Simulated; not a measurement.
The elements of this relaxed trial crystal are hidden behind letters.

```
lattice vectors (Å)
   3.2195    0.0000    0.0000
   0.0000    3.2195    0.0000
   0.0000    0.0000   13.6288
fractional positions
X 0.0000 0.0000 0.8315
X 0.5000 0.5000 0.0000
X 0.0000 0.0000 0.1685
X 0.5000 0.5000 0.3404
X 0.5000 0.5000 0.6596
Z 0.0000 0.0000 0.5000
Q 0.0000 0.0000 0.0000
Q 0.5000 0.5000 0.1696
Q 0.0000 0.0000 0.3391
Q 0.5000 0.5000 0.5000
Q 0.0000 0.0000 0.6609
Q 0.5000 0.5000 0.8304
```

Method: DFT PBE, scalar-relativistic, plane waves, PAW. Cutoff 420 eV, Γ-centred 12×12×4 mesh (12-atom cell), Gaussian smearing of 0.10 eV, no spin polarisation.

- Space group: P4/mmm (No. 123)
- Conventional cell: a = 3.219 Å, c = 13.629 Å
- Volume per atom: 11.77 Å³
- Density: 6.91 g/cm³
- Formation energy: −1.70 eV/atom
- Gap on the 12×12×4 mesh of the 12-atom cell: 0 eV (a metal)

Energies are uncorrected and count from the elements' standard states at the same level.

**Question.** X is a d-block element of period 5, Z is a d-block element of period 4 and Q is a p-block element of period 2. Which elements are they?

**Answer.** X = Zr, Z = Ti, Q = N, so the formula is Zr5TiN6. Density times volume gives a mean mass of 6.91 × 11.77/1.6605 = 49.0 u per atom, and this set has 49.0 u. Zr on a site of symmetry 4mm is surrounded by 6 N at 2.28–2.32 Å and 12 Zr at 3.22–3.27 Å; around Ti lie 6 N at 2.19–2.28 Å and 8 Zr at 3.15 Å; N on a site of symmetry 4/mmm is surrounded by 6 Zr at 2.28–2.30 Å; 5 more sites not described. Other sets within the hints have nearly the same mass, so mass alone doesn't settle it; this one was computed.

A later test with randomly moved atoms came back to the same energy, though modes that don't fit the test's cell weren't probed.

Wall-clock times with 12 atoms in the input, where recorded: PBE single point, 56 s; PBE cell relaxation (2 runs), 3.3 to 4.3 min each. They ran on one thread of Arm Neoverse V2. Launch command: `dft run input.yaml --threads 1 --pin off --max-ram 2560MiB --backend cpu --events-out ev --progress --plain --runs-dir out`. Each time covers all that its run computed. The hosts were shared, and the program was a development build.
